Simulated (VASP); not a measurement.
Runs of VASP 6.6.1 on CuO. Symmetry: P-6m2, No. 187, hexagonal system. The conventional cell has a = 2.836 Å, b = 2.836 Å, c = 2.768 Å, α = 90.00°, β = 90.00°, γ = 120.00°. Around Cu (site symmetry -6m2) lie 6 O at 2.14 Å. O (site symmetry -6m2) has 6 Cu at 2.14 Å as nearest neighbours. Measurements of this composition are mostly on another form, of space group No. 15.

```csv
task,potentials or basis,cell,cutoff (eV),gap on the mesh (eV),pressure (GPa),relaxed volume (Å³/atom)
relaxation of cell and atoms,"VASP PAW PBE potentials, release 54 (Cu, O)",relaxed,600,none,-0.1,9.70
relaxation of cell and atoms,"VASP PAW PBE potentials, release 64 (Cu, O_s)",relaxed,480,none,0.0,(a)
band structure,"VASP PAW PBE potentials, release 64 (Cu, O_s)",as given,400,-,-0.8,-
relaxation of cell and atoms,"VASP PAW PBE potentials, release 54 (Cu, O)",relaxed,580,none,0.1,9.70
relaxation of cell and atoms,"VASP PAW PBE potentials, release 64 (Cu, O_h)",relaxed,980,none,-0.2,9.71
```

Alike in all rows: level PBE; no spin polarisation; k mesh 11 × 11 × 10; smearing fermi-dirac 0.05 eV.

Task: Fill in the values left out.

Result: (a) 9.69.

Caveats: an odd number of electrons without spin polarisation forces a metal; a magnetic or distorted state may lie lower; the run has no spin polarisation; semilocal functionals often make such compounds metallic where correlation or magnetic order opens a gap, which also shifts bond lengths.

A gap of «none» marks a metal or a gap under the smearing width.

Wall time of the runs with 2 atoms in the input: PBE band structure, 14 s; PBE cell relaxation (4 runs), 25 to 82 s each. They ran on one MPI rank of Intel Xeon 6975P-C (Granite Rapids). Launch command: `mpirun -np 1 vasp_std > vasp.out`. Each time covers all that its run computed. The hosts were shared, so the times are rough.
